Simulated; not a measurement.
# What DFT gives for AlBW

```
W Al B
1.0
     3.38197    0.03345    0.09891
     1.61833   -6.97829    0.19816
    -0.09583    0.06634   -3.11051
W Al B
2 2 2
Direct
  0.92335 0.20381 0.73575
  0.10117 0.84913 0.25998
  0.30300 0.37390 0.20997
  0.63145 0.58841 0.77472
  0.44094 0.08335 0.24851
  0.58668 0.90289 0.67401
```

The numbers come from plane-wave PAW DFT: PBEsol, no spin polarisation, 420 eV, 6×3×6 (shifted by 0, 0.5, 0 steps) k points, fermi-dirac occupations (width 0.1 eV). Nothing was relaxed.

(1) Where is the largest force?

(2) How is the charge shared?

(3) What is the formation energy?

(4) Is the cell too large or too small?

(5) Is there a gap?

Origin: a strained cell with displaced atoms, so it need not be a known compound. Caveats: the k mesh is coarse if the cell is a metal; atoms or cell far from equilibrium.

## Answers

(1) The largest is on Al3: 3.91 eV/Å, components (0.98, -3.47, -1.50). It makes 149° with the line to a nearest neighbour, B5 at 2.04 Å, pointing away from it.

(2) Bader charges in e: Al +1.14 to +1.55, B -1.06 to -0.91, W -0.87 to +0.15. In the mean Al gives up most and B takes most.

(3) 0.04 eV an atom against the elements' usual phases (free molecules for gases, crystals otherwise, with no correction for O₂ or N₂), too near zero to call. Relaxing would lower it.

(4) The pressure is -1.0 GPa (compression positive), so with the atoms held at these fractions the cell would first shrink; the forces are large, so a full relaxation may end otherwise. The principal stresses -13.0, -7.7, 17.7 GPa differ, so its shape would change too.

(5) It is a metal, with about 0.75 states/eV a cell as the mean within 0.25 eV of the Fermi level, mostly W d (68 %) and B p (13 %).

Time and hardware: the run behind this (6 atoms in its input) took 1.7 min (wall time) on 2 threads (processor not recorded). The command was `dft run input.yaml --threads 2 --pin off --max-ram 2560MiB --backend cpu --events-out ev --progress --plain --runs-dir out`. The program was a development build.
